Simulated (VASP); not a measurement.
# LaGaO3 in VASP: one cell, several levels of theory, part 2 of 2

The system is LaGaO3, a lower-symmetry cell derived from the cubic perovskite prototype, a generated structure that needn't be the ground state.

VASP 6.6.1, plane waves, PAW. Earlier steps stand in the parts before.

## Step 3: r2SCAN

INCAR

```
ENCUT = 520.000000
SIGMA = 0.010000
EDIFF = 1.00e-07
ALGO = Normal
METAGGA = R2SCAN
PREC = Accurate
IBRION = -1
ISIF = 2
ISMEAR = 0
NBANDS = 29
NELM = 120
NSW = 0
LASPH = .TRUE.
LCHARG = .FALSE.
LWAVE = .FALSE.
LREAL = .FALSE.
```

KPOINTS

```
KPOINTS created by Atomic Simulation Environment
0
Gamma
6 6 6
0 0 0
```

KPOINTS_OPT

```
special points
4
Reciprocal
0.0000000000 0.0000000000 0.0000000000 1
0.0000000000 0.5000000000 0.0000000000 1
0.5000000000 0.5000000000 0.0000000000 1
0.5000000000 0.5000000000 0.5000000000 1
```

POSCAR

```
La Ga O
 1.0000000000000000
     3.9363241814999999    0.0000000000000000    0.0000000000000000
     0.0000000000000000    3.9363241814999999    0.0000000000000000
     0.0000000000000000    0.0000000000000000    3.8363505597000001
 La  Ga  O
   1   1   3
Cartesian
  0.0000000000000000  0.0000000000000000  0.0000000000000000
  1.9681620907499997  1.9681620907499997  1.9181752798500000
  1.9681620907499997  1.9681620907499997  0.0000000000000000
  1.9681620907499997  0.0000000000000000  1.9181752798500000
  0.0000000000000000  1.9681620907499997  1.9181752798500000
```

Run with:

```bash
> mpirun -np 1 vasp_std
```

Standard output, without the iteration lines:

```text
POSCAR found type information on POSCAR LaGaO
 POSCAR found :  3 types and       5 ions
 -----------------------------------------------------------------------------
|                                                                             |
|                                                                             |
|     You enforced a specific xc type in the INCAR file but a different       |
|     I HOPE YOU KNOW WHAT YOU ARE DOING!                                     |
|                                                                             |
 -----------------------------------------------------------------------------

 LDA part: xc-table for (None), standard interpolation
 POSCAR, INCAR and KPOINTS ok, starting setup
 FFT: planning ... GRIDC
 FFT: planning ... GRID_SOFT
 FFT: planning ... GRID
 WAVECAR not read
 entering main loop
 Start KPOINTS_OPT (optional k-point list driver)
k-point batch [1-4\4]
```

OSZICAR, cut to the lines that bear on the results:

```text
N       E                     dE             d eps       ncg     rms          rms(c)
DAV:   1     0.375199292121E+03    0.37520E+03   -0.19230E+04  2724   0.257E+03
DAV:   2     0.571486329059E+01   -0.36948E+03   -0.32450E+03  2557   0.449E+02
DAV:   3    -0.832590070970E+02   -0.88974E+02   -0.81865E+02  3146   0.200E+02
DAV:   4    -0.887728900726E+02   -0.55139E+01   -0.55016E+01  3877   0.539E+01
DAV:   5    -0.889652093686E+02   -0.19232E+00   -0.19212E+00  3816   0.774E+00    0.116E+01
DAV:   6    -0.735187919510E+02    0.15446E+02   -0.16821E+01  4109   0.460E+01    0.374E+00
DAV:   7    -0.737648970863E+02   -0.24611E+00   -0.20357E+00  3412   0.956E+00    0.261E+00
DAV:   8    -0.738403276653E+02   -0.75431E-01   -0.65582E-01  4173   0.811E+00    0.125E+00
DAV:   9    -0.738036107949E+02    0.36717E-01   -0.28186E-01  3982   0.443E+00    0.188E-01
DAV:  10    -0.738046371519E+02   -0.10264E-02   -0.13034E-02  3673   0.110E+00    0.151E-01
[... 7 lines left out ...]
   1 F= -.73804564E+02 E0= -.73804564E+02  d E =-.306942E-23
[... 1 lines left out ...]
DAV:   1     0.369309807757E+04   -0.37042E+04      272
DAV:   2     0.235190664346E+04   -0.13412E+04      253
DAV:   3     0.204966357681E+04   -0.30224E+03      297
DAV:   4     0.201799118728E+04   -0.31672E+02      388
DAV:   5     0.201679279306E+04   -0.11984E+01      336
DAV:   6     0.201671487908E+04   -0.77914E-01      406
DAV:   7     0.201671243875E+04   -0.24403E-02      344
DAV:   8     0.201671232318E+04   -0.11557E-03      398
DAV:   9     0.201671231741E+04   -0.57696E-05      352
DAV:  10     0.201671231696E+04   -0.44354E-06      400
DAV:  11     0.201671231695E+04   -0.17281E-07      240
```

OUTCAR, selected sections:

```text
k-points           NKPTS =     40   k-points in BZ     NKDIM =     40   number of bands    NBANDS=     29

   NELECT =      42.0000    total number of electrons

   dimension x,y,z NGX =    30 NGY =   30 NGZ =   30
   dimension x,y,z NGXF=    60 NGYF=   60 NGZF=   60

  energy-cutoff  :      520.00
  volume of cell :       59.44
      direct lattice vectors                 reciprocal lattice vectors
     3.936324181  0.000000000  0.000000000     0.254044117  0.000000000  0.000000000
     0.000000000  3.936324181  0.000000000     0.000000000  0.254044117  0.000000000
     0.000000000  0.000000000  3.836350560     0.000000000  0.000000000  0.260664396

 k-points in reciprocal lattice and weights: KPOINTS created by Atomic Simulation Env
   0.00000000  0.00000000  0.00000000       0.005
   0.16666667  0.00000000  0.00000000       0.019
   0.33333333  0.00000000  0.00000000       0.019
   0.50000000  0.00000000  0.00000000       0.009
   0.16666667  0.16666667  0.00000000       0.019
   0.33333333  0.16666667  0.00000000       0.037
   0.50000000  0.16666667  0.00000000       0.019
   0.33333333  0.33333333  0.00000000       0.019
[... 32 more k-points ...]

 E-fermi :   6.7104

 k-point     1 :       0.0000    0.0000    0.0000
  band No.  band energies     occupation
      1     -25.1585      2.00000
      2     -12.3120      2.00000
      3     -10.9037      2.00000
      4     -10.8425      2.00000
      5      -8.2535      2.00000
      6      -8.2535      2.00000
      7      -8.2035      2.00000
      8      -5.8588      2.00000
      9      -5.8364      2.00000
     10      -5.8364      2.00000
     11      -5.0775      2.00000
     12      -4.9315      2.00000
     13       2.0995      2.00000
     14       2.1578      2.00000
     15       2.1578      2.00000
     16       5.2621      2.00000
     17       5.2621      2.00000
     18       5.2880      2.00000
     19       6.2978      2.00000
     20       6.3447      2.00000
     21       6.3447      2.00000
     22      10.2598      0.00000
     23      10.5973      0.00000
     24      10.9807      0.00000
     25      11.3775      0.00000
     26      11.5426      0.00000
     27      11.5426      0.00000
     28      11.5757      0.00000
     29      11.7274      0.00000

 k-point     2 :       0.1667    0.0000    0.0000
  band No.  band energies     occupation
      1     -25.1443      2.00000
      2     -12.3548      2.00000
      3     -10.9402      2.00000
      4     -10.8806      2.00000
      5      -8.2313      2.00000
      6      -8.1809      2.00000
      7      -8.0555      2.00000
      8      -5.8596      2.00000
      9      -5.8381      2.00000
     10      -5.8360      2.00000
     11      -5.2848      2.00000
     12      -4.9563      2.00000
     13       2.0856      2.00000
     14       2.1257      2.00000
     15       2.3140      2.00000
     16       4.9595      2.00000
     17       5.1664      2.00000
     18       5.1807      2.00000
     19       5.8081      2.00000
     20       6.1502      2.00000
     21       6.2110      2.00000
     22      10.6574      0.00000
     23      10.9047      0.00000
     24      11.3547      0.00000
     25      11.5025      0.00000
     26      11.5297      0.00000
     27      11.6614      0.00000
     28      11.6688      0.00000
     29      11.6870      0.00000

 k-point     3 :       0.3333    0.0000    0.0000
  band No.  band energies     occupation
      1     -25.1155      2.00000
      2     -12.4948      2.00000
      3     -10.9687      2.00000
      4     -10.8679      2.00000
      5      -8.1866      2.00000
      6      -8.1353      2.00000
      7      -7.7224      2.00000
      8      -5.8600      2.00000
      9      -5.8408      2.00000
     10      -5.8352      2.00000
     11      -5.7467      2.00000
     12      -4.9600      2.00000
     13       2.0260      2.00000
     14       2.0283      2.00000
     15       2.7556      2.00000
     16       4.4591      2.00000
     17       4.8003      2.00000
     18       5.1168      2.00000
     19       5.1198      2.00000
     20       5.7843      2.00000
     21       5.8796      2.00000
     22      11.0601      0.00000
     23      11.2579      0.00000
     24      11.3136      0.00000
     25      11.4500      0.00000
     26      11.4606      0.00000
     27      11.6250      0.00000
     28      11.6522      0.00000
     29      12.2634      0.00000

 k-point     4 :       0.5000    0.0000    0.0000
  band No.  band energies     occupation
      1     -25.1010      2.00000
      2     -12.5844      2.00000
      3     -10.9332      2.00000
      4     -10.8609      2.00000
      5      -8.1641      2.00000
      6      -8.1122      2.00000
      7      -7.5772      2.00000
      8      -5.9837      2.00000
      9      -5.8598      2.00000
     10      -5.8417      2.00000
     11      -5.8348      2.00000
     12      -4.9590      2.00000
     13       1.9635      2.00000
     14       1.9796      2.00000
     15       3.1838      2.00000
     16       4.1293      2.00000
     17       4.2589      2.00000
     18       5.2287      2.00000
     19       5.2781      2.00000
     20       5.4433      2.00000
     21       5.6163      2.00000
     22      11.1134      0.00000
     23      11.2948      0.00000
     24      11.3428      0.00000
     25      11.4345      0.00000
     26      11.4389      0.00000
     27      11.6165      0.00000
     28      11.6458      0.00000
     29      12.6831      0.00000

[... the tables of k-points 5 to 40 left out ...]

  Total       -1.7486537     -1.7486537      0.2973204      0.0000000      0.0000000      0.0000000
  in kB      -47.1318394    -47.1318394      8.0137412      0.0000000      0.0000000      0.0000000
  external PRESSURE =     -28.7499792 kB  Pullay stress =       0.0000000 kB

 POSITION                                       TOTAL-FORCE (eV/Angst)
 -----------------------------------------------------------------------------------
      0.00000      0.00000      0.00000         0.000000      0.000000      0.000000
      1.96816      1.96816      1.91818         0.000000      0.000000      0.000000
      1.96816      1.96816      0.00000         0.000000      0.000000      0.000000
      1.96816      0.00000      1.91818         0.000000      0.000000      0.000000
      0.00000      1.96816      1.91818         0.000000      0.000000      0.000000
 -----------------------------------------------------------------------------------
    total drift:                               -0.000000     -0.000000      0.000000

  FREE ENERGIE OF THE ION-ELECTRON SYSTEM (eV)
  ---------------------------------------------------
  free  energy   TOTEN  =       -73.8045637110 eV

  energy  without entropy=      -73.8045637110  energy(sigma->0) =      -73.80456371
```

Hardware: 1 MPI rank of Intel Xeon Platinum 8488C, shared host.

The levels at the points of KPOINTS_OPT are read from vasprun.xml.

Near the gap, in eV above the top of the last filled band v; c is the band after it:

```csv
point,v−1,v,c,c+1
Γ,-0.30,-0.30,3.62,3.95
X,-1.20,-1.03,4.47,4.65
M,-0.22,-0.21,4.47,4.47
R,0.00,0.00,4.57,4.62
```

Gap with r2SCAN: 3.62 eV, valence top at R, conduction bottom at Γ. Least direct gap: 3.92 eV. The pressure is -2.87 GPa; the forces vanish within 0.01 eV/Å.

## Step 4: Summary

The summary covers parts 1 to 2.

| level | gap (eV) | pressure (GPa) | unnamed code: gap (eV) | unnamed code: pressure (GPa) |
| --- | --- | --- | --- | --- |
| PBE | 3.16 | 1.99 | 3.17 | 1.70 |
| r2SCAN | 3.62 | -2.87 | 3.63 | -3.47 |

What this shows: The gap spans 3.16 eV (PBE) to 3.62 eV (r2SCAN). Spin-orbit coupling is left out, though the cell holds La (Z = 57); in an element this heavy it can shift bands and gaps by tenths of an eV. The pressure is highest with PBE (2.0 GPa) and lowest with r2SCAN (-2.9 GPa), which orders the cells that they would relax to. The two programs agree on the gap within 0.02 eV, far less than the spread between functionals. Each program uses its own PAW datasets and cutoff.

Wall time of the runs with 5 atoms in the input: PBE single point, 97 s; r2SCAN single point, 4.7 min. They ran on one MPI rank of Intel Xeon Platinum 8488C. This isn't a like-for-like benchmark. The machines were shared, so the times are rough.
